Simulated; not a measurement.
Level of theory: DFT PBE, scalar-relativistic, plane waves, PAW. Cutoff 420 eV, Γ-centred meshes of about 0.25 Å⁻¹ or finer for metals and 0.3 Å⁻¹ for insulators (2π included), Gaussian smearing. No spin polarisation.

These are static total energies at zero pressure.

Two forms of NaOs were relaxed alike.

A.

```xyz
4
Lattice="2.8948 0.0000 0.0000 0.0000 2.8948 0.0000 0.0000 0.0000 9.8596" Properties=species:S:1:pos:R:3 pbc="T T T"
Na    0.0000    1.4474    8.1141
Na    1.4474    0.0000    1.7455
Os    0.0000    1.4474    4.1816
Os    1.4474    0.0000    5.6780
```

B.

```xyz
6
Lattice="2.7673 0.0000 0.0000 -1.3837 2.3966 0.0000 0.0000 0.0000 16.0393" Properties=species:S:1:pos:R:3 pbc="T T T"
Na    0.0000    1.5977   15.9145
Na    0.0000    0.0000    8.3836
Na    0.0000    1.5977    5.0845
Os    0.0000    0.0000   13.1456
Os    0.0000    1.5977   11.1125
Os    0.0000    0.0000    2.4967
```

Question: Which is lower in energy, and by how much?

Answer: A is lower, by 69 meV/atom. A has space group P4/nmm (No. 129), 20.7 Å³/atom and no gap on its mesh; B has space group P3m1 (No. 156), 17.7 Å³/atom and no gap. Counting all near atoms (those within 1.25 times the shortest distance at each site; a plus sign parts nearer from farther groups; a slash parts the counts of unlike sites), A has Na 8, Os 4+4 and B has Na 6+3/9/6+6, Os 12/9+3. The lower one is the more open, so pressure narrows the difference. Even the lower one lies +0.57 eV/atom against the reference forms of the elements (uncorrected), so neither is stable at this level. In A, Na is surrounded by 4 Na at 2.89 Å and 4 Os at 3.18 Å; Os is surrounded by 4 Os at 2.54 Å, 4 Os at 2.89 Å and 4 Na at 3.18 Å. In B, around Na on its first site lie 6 Na at 2.77 Å and 6 Os at 3.07–3.20 Å; around Na on its second site lie 6 Na at 2.77 Å and 3 Os at 3.16 Å; around Os on its first site lie 3 Os at 2.59 Å, 6 Os at 2.77 Å and 3 Na at 3.20 Å; 3 more sites not described. Both come from trial cells of a structure search, whose lowest cell (P2_1/m, 25.0 Å³/atom) lies 107 meV/atom below the lower of the two.

These runs have no spin–orbit coupling, which can matter for Os. A magnetic state wasn't ruled out in cells without spin, among them P4/nmm. Trial moments fell under 0.15 μB along the way in P4/nmm and P3m1; another start might hold them. With atoms moved at random, A came back. B had no clear such test and can be a saddle point. Some structure types and database cells were kept out of the candidates from the start, so a known form may be missing.

Wall times, where recorded: PBE single point (2 runs, 4 to 6 atoms), 5.5 to 8.8 s each on one thread; PBE cell relaxation (3 runs, 4 to 8 atoms), 26 to 44 s each on 1 to 4 threads. They ran on Intel Xeon 6975P-C (Granite Rapids). Launch command of the longest: `dft run input.yaml --threads 1 --pin off --max-ram 2560MiB --backend cpu --events-out ev --progress --plain --runs-dir out`. Each time covers all that its run computed. The hosts were shared, and the program was a development build.
